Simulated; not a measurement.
# Run, KCuF$_{3}$

Input file of the program:

```yaml
crystal:
  lattice:
    - [4.16048715, 0.0, 0.0]
    - [0.0, 4.16048715, 0.0]
    - [0.0, 0.0, 4.16048715]
  atoms:
    - { symbol: Cu, position: [0.0, 0.0, 0.0], spin: 1.0 }
    - { symbol: F, position: [0.5, 0.0, 0.0] }
    - { symbol: F, position: [0.0, 0.5, 0.0] }
    - { symbol: F, position: [0.0, 0.0, 0.5] }
    - { symbol: K, position: [0.5, 0.5, 0.5] }
  symmetry: { detect: false, time_reversal: true }
kpoints:
  mp_grid: { grid: [6, 6, 6], shift: [0, 0, 0] }
  band_path:
    path:
      - [0.0, 0.0, 0.0]
      - [0.0, 0.5, 0.0]
      - [0.5, 0.5, 0.0]
      - [0.0, 0.0, 0.0]
      - [0.5, 0.5, 0.5]
      - [0.0, 0.5, 0.0]
      - [0.5, 0.5, 0.5]
      - [0.5, 0.5, 0.0]
    npoints: 8
magnetization:
  spin_polarized: true
scf:
  occupations: { method: fermi_dirac, width: 0.0113 }
  lower_state_search: "off"
  max_iter: 200
hamiltonian:
  pseudopotentials: { kind: paw }
  xc: r2scan
  hubbard:
    projectors: all-electron-ortho-atomic
    sites: [{ species: Cu, l: d, u_eff: 6.02 }]
basis:
  ecutwfc: 500
  fft_grid_basis: typed
output:
  forces: true
  stress: true
  eigenvalues: true
  bader: true
  populations: true
  elf: true
  write_potential: true
  volumetric_format: npy
  dos:
    e_range: [-12, 8]
    de: 0.05
    projected: { site_lists: { Cu: [Cu], F: [F], K: [K] } }
checkpoint:
  read: saved_state
```

The run starts from an earlier solution of this cell. Magnetic state (reached from a saved solution, and it need not be the lowest): Cu1 up.

Excerpt of what it printed:

```
SCF iter   1: F=-10605.1328 eV  Δρ=1.19e-2  dr2=1.16e-2  dr2_τ=6.24e-3  dr2_m=1.44e-2  M=1.000 μB ∫|m|=1.045 μB
SCF iter   2: F=-10605.1421 eV  Δρ=8.44e-3  dr2=5.75e-3  dr2_τ=2.49e-2  dr2_m=7.22e-3  M=1.000 μB ∫|m|=1.030 μB  defer=10  κ⁻¹=1.0e0(r=1)
SCF iter   3: F=-10605.1458 eV  Δρ=3.66e-3  dr2=5.72e-4  dr2_τ=9.95e-4  dr2_m=3.67e-3  M=1.000 μB ∫|m|=1.027 μB  defer=11  κ⁻¹=1.7e-1(r=2)
SCF iter   4: F=-10605.1465 eV  Δρ=1.82e-3  dr2=6.11e-5  dr2_τ=3.36e-4  dr2_m=1.86e-3  M=1.000 μB ∫|m|=1.025 μB  defer=27  κ⁻¹=8.9e-3(r=3)
SCF iter   5: F=-10605.1468 eV  Δρ=1.21e-3  dr2=8.53e-6  dr2_τ=1.64e-4  dr2_m=9.33e-4  M=1.000 μB ∫|m|=1.025 μB  defer=28
SCF iter   6: F=-10605.1471 eV  Δρ=2.28e-4  dr2=4.66e-6  dr2_τ=5.70e-6  dr2_m=2.89e-5  M=1.000 μB ∫|m|=1.025 μB  defer=28  κ⁻¹=1.0e0(r=1)
SCF iter   7: F=-10605.1471 eV  Δρ=5.63e-5  dr2=2.74e-6  dr2_τ=2.15e-7  dr2_m=1.80e-8  M=1.000 μB ∫|m|=1.025 μB  defer=28  κ⁻¹=1.3e-3(r=2)
SCF iter   8: F=-10605.1471 eV  Δρ=3.31e-5  dr2=1.16e-6  dr2_τ=7.36e-8  dr2_m=1.00e-8  M=1.000 μB ∫|m|=1.025 μB  defer=28  κ⁻¹=3.1e-4(r=3)
SCF iter   9: F=-10605.1471 eV  Δρ=6.01e-6  dr2=1.55e-7  dr2_τ=1.11e-9  dr2_m=1.72e-9  M=1.000 μB ∫|m|=1.025 μB  defer=28  κ⁻¹=3.3e-5(r=4)
SCF iter  10: F=-10605.1471 eV  Δρ=5.41e-6  dr2=5.71e-8  dr2_τ=1.18e-9  dr2_m=4.12e-10  M=1.000 μB ∫|m|=1.025 μB
Magnetization: 1.0000 μB (25.0000 up, 24.0000 down)
Absolute magnetization: 1.0170 μB (∫|ρ↑−ρ↓|, with the PAW one-centre terms)
Spin contamination: 0.0006 ħ² per cell (⟨S²⟩ above its minimum at these occupations)
Per-site moments (μB) at R_I (Å): [(0.8947, 0.8581), (0.0556, 0.8581), (0.0135, 0.8581), (0.0135, 0.8581), (-0.0003, 1.2135)]
Free energy (F): -10605.1471 eV
Harris-Foulkes:  -10605.1471 eV  (|F-HF|=4.63e-9)
Internal energy: -10605.1471 eV  (E = F + TS)
E sigma→0 (E₀):  -10605.1471 eV
Fermi energy:    4.7066 eV
--- Stress (GPa, compression-positive) ---
      -10.9584       0.0000       0.0000
        0.0000      -4.3371       0.0000
        0.0000       0.0000      -4.3373
  P = ⅓ Tr σ = -6.5443 GPa (-65.443 kbar)
--- Löwdin populations: 5 sites ---
  site symbol       q [e]    m [muB]
     0     Cu     17.4690     0.8823
     1      F      7.6955     0.0680
     2      F      7.7264     0.0179
     3      F      7.7264     0.0179
     4      K      8.1715    -0.0002
  spilling = 0.0043 (of n_electrons = 49.0000)
--- Bader charges: 5 sites ---
  site symbol  charge [e]  shift [e]    m [muB]
     0     Cu      1.5050     0.0030     0.9139
     1      F     -0.7951     0.0013     0.0604
     2      F     -0.8074     0.0009     0.0132
     3      F     -0.8074     0.0009     0.0132
     4      K      0.9049     0.0000    -0.0006
```

Origin: a known structure type with other elements, at an estimated volume, so it need not be a known compound.

Run time: the run behind this (5 atoms in its input) took 3.5 min on one thread (processor not recorded). The program was a development build.
